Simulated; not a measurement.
## BaGaBH: reading a single point

```yaml
crystal:
  lattice:
    - [4.16039, 0.00000, 0.00000]
    - [-2.08019, 3.60300, 0.00000]
    - [0.00000, 0.00000, 5.09741]
  atoms:
    - { symbol: Ba, position: [0.00000, 0.00000, 0.00000] }
    - { symbol: H, position: [0.66670, 0.33330, 0.87590] }
    - { symbol: B, position: [0.33330, 0.66670, 0.45550] }
    - { symbol: Ga, position: [0.66670, 0.33330, 0.54230] }
```

Method: r2SCAN, no spin polarisation; PAW, plane waves to 500 eV, 9×9×7 Γ-centred mesh, fermi-dirac occupations (width 0.1457 eV), atoms fixed.

**Electronic structure.** It is a metal, with about 4.1 states/eV a cell as the mean within 0.25 eV of the Fermi level, mostly B p (64 %).
**Forces.** The largest is on Ga4: 1.29 eV/Å, components (0.00, 0.00, -1.29). It makes 180° with the line to a nearest neighbour, H2 at 1.70 Å, pointing away from it.
**Charges.** Bader charges in e: Ba +1.28, Ga +0.30, B -1.01, H -0.57. In the mean Ba gives up most and B takes most.
**Stress.** The pressure is -4.2 GPa (compression positive), so with the atoms held at these fractions the cell would first shrink; the forces are large, so a full relaxation may end otherwise. The principal stresses -4.8, -4.8, -3.1 GPa differ, so its shape would change too.

Origin: a known structure type with other elements, at an estimated volume, so it need not be a known compound. Caveats: many states at the Fermi level without spin polarisation, so a magnetic state may lie lower.

Timing: the run behind this (4 atoms in its input) took 70 s of wall time on one thread (processor not recorded). The program was a development build.
